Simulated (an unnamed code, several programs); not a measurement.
AlAs built on the wurtzite prototype, relaxed with PBE in the unnamed code (plane waves, PAW): space group P6_3mc (No. 186), hexagonal; conventional cell a = 4.042 Å, c = 6.642 Å, 23.49 Å³ an atom. Al has 4 As at 2.48–2.49 Å; As has 4 Al at 2.48–2.49 Å. The cell was then scaled with its shape and fractional coordinates held, which makes it stiffer than a relaxed compression. All values are calculated for a non-magnetic cell, which may be hypothetical.

```tsv
V (Å³/atom)	E (meV/atom)
22.083	19.90
23.492	0.00
24.197	4.16
24.902	15.91
```

(1) Pass a cubic E = c₀ + c₁u + c₂u² + c₃u³, with u = V − 23.669 Å³, through these points.

(2) Where is the minimum, and what bulk modulus follows?

(3) Predict the energy and the pressure at the withheld volume, 22.788 Å³.

Answers

(1) c₀ = 0.26, c₁ = +3.000, c₂ = 8.668, c₃ = -0.6516 (meV and Å³).

(2) dE/du = 0 at u = -0.170, so V₀ = 23.50 Å³. B = V₀ d²E/dV² = 23.50 × (2c₂ + 6c₃u) = 23.50 × 17.999 = 423 meV/Å³, and 1 meV/Å³ is 0.16022 GPa: 68 GPa. A third-order Birch-Murnaghan fit to all five points gives 23.50 Å³ and 67 GPa.

(3) With u = -0.881: E ≈ 4.79 meV and P = −dE/dV ≈ +2.21 GPa. The run gives 4.73 meV and, from its stress, +2.20 GPa.

Time and hardware: 5 of the runs behind this (PBE single point; inputs of 4 atoms) took 1.6 to 1.7 s of wall time each (median 1.6 s), on 2 threads of Arm Neoverse V2. Launch command: `dft run input.yaml --threads 2 --pin off --max-ram 2764MiB --backend cpu --events-out ev --progress --plain --runs-dir out`. The hosts were shared with other jobs. The unnamed code was a development build.
